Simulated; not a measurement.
**K3VS4: ⁴¹K nuclear quadrupole resonance**

Cell: a Materials Project structure (computed, not necessarily an observed phase), ions relaxed with PBE at fixed cell.

Space group Pnma (No. 62); a = 9.1511, b = 10.5830, c = 9.2085 Å.

```
site  Wyckoff  site symmetry       x       y       z
  K1       8d              1  0.0531  0.9550  0.2077
  K2       4c            .m.  0.1381  0.2500  0.4167
   V       4c            .m.  0.7833  0.7500  0.0144
 S17       8d              1  0.3317  0.0819  0.0510
 S18       4c            .m.  0.1975  0.2500  0.7520
 S22       4c            .m.  0.9997  0.2500  0.0798
```

One atom of each set is listed.

Method: Kohn–Sham DFT, LDA, plane waves and PAW, scalar-relativistic, 420 eV cutoff, Γ-centred 3×3×3 k-points, Fermi–Dirac smearing 0.02 eV.

⁴¹K: I = 3/2, Q = 73.40 mb (year-2017 value). Static lattice, zero field.

Sites with a gradient: K1 (8 atoms; 7 S at 3.18–3.46 Å; also 1 K at 3.75 Å); K2 (4 atoms; 7 S at 3.14–3.73 Å; also 2 K at 3.75 Å, 2 S at 4.20 Å).

(1) The simulated spectrum has lines at 1.12, 1.37 MHz. Sort them into the sets that belong together, and say which site each set most likely comes from.

## Answers

(1) For I = 3/2 there is one line, ν = (|C_Q|/2)(1 + η²/3)^½. K1: 1.12 MHz (|C_Q| = 2.05 MHz, η = 0.74). K2: 1.37 MHz (|C_Q| = 2.59 MHz, η = 0.58).

The sites follow from the calculation. Like point charges on the first shell alone (each adding as 1/d³) would give the same order.

The largest force is 0.4 eV/Å, so the atoms aren't at the calculated equilibrium and relaxing them would move these values.

Time and hardware: the run behind this (32 atoms in its input) needed 23 s on 4 threads of AMD EPYC 9R14 (Zen 4), with a peak memory of 3.3 GiB. The command was `dft run input.yaml --threads 4 --pin off --max-ram 8192MiB --backend cpu --events-out ev --progress --plain --runs-dir out`. The host was shared with other jobs. The program was a development build.
